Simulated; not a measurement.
The cell is AlBP2 as one 4-atom ordering (R3m) on the zincblende lattice; cell and atoms were relaxed with r2SCAN. The symmetry is R3m (No. 160, trigonal); a = 3.529 Å, c = 17.851 Å in the conventional setting, 16.05 Å³ an atom. B is surrounded by 4 P at 1.97–2.13 Å; Al is surrounded by 4 P at 2.26–2.37 Å; P is surrounded by 3 B at 2.13 Å and 1 Al at 2.37 Å; P is surrounded by 1 B at 1.97 Å and 3 Al at 2.26 Å.

```
B Al P
1.0
     1.76468    1.01884    5.95041
    -1.76468    1.01884    5.95041
     0.00000   -2.03768    5.95041
B Al P
1 1 2
Cartesian
  1.7647 1.0188 5.9136
  0.0000 0.0000 8.9029
  0.0000 0.0000 6.5326
  0.0000 0.0000 15.8410
```

3 runs of the program on this cell differ in the functional (and in the settings that go with it). Levels are in eV from each run's valence top; v1 is the last filled band, c1 the first empty one.

Run A, mean stress -0.8 GPa (compression positive):
```
point     v5     v3     v1    c1    c2    c3
    Γ  -2.22  -0.91   0.00  2.35  3.39  3.76
    T  -4.41  -2.15  -0.28  2.50  4.11  4.26
   H₂  -6.94  -4.81  -2.86  2.67  3.08  6.09
```

Run B, mean stress 0.0 GPa (compression positive):
```
point     v5     v3     v1    c1    c2    c3
    Γ  -2.14  -0.87   0.00  1.80  2.81  3.12
    T  -4.19  -2.08  -0.28  1.92  3.61  3.61
   H₂  -6.54  -4.56  -2.75  2.19  2.65  5.58
```

Run C, mean stress -0.9 GPa (compression positive):
```
point     v5     v3     v1    c1    c2    c3
    Γ  -2.24  -0.90   0.00  3.04  4.08  4.46
    T  -4.48  -2.17  -0.29  3.19  4.81  4.98
   H₂  -7.02  -4.88  -2.90  3.36  3.78  6.82
```

**Question.** Match the runs to r2SCAN, HSE06, PBE0.

**Answer.** A is HSE06, B is r2SCAN, C is PBE0. In order of the gap: r2SCAN 0.86, HSE06 1.29, PBE0 1.97 eV. The stress vanishes for r2SCAN, which relaxed the cell.

The calculation is spin-unpolarised, and the structure need not be a phase that has been made.

The program warns that its thresholds are loose for a hybrid's stress.

Wall-clock times with 4 atoms in the input: PBE band structure, 7.2 s; r2SCAN single point, 11 s; PBE relaxation, 26 s; r2SCAN relaxation, 47 s; HSE06 single point, 2.9 min; PBE0 single point, 3 min. They ran on 2 threads of Arm Neoverse V1. Launch command: `dft run input.yaml --threads 2 --pin off --max-ram 2211MiB --backend cpu --events-out ev --progress --plain --runs-dir out`. This isn't a like-for-like benchmark. The hosts were shared, so the times are rough. The program was a development build.
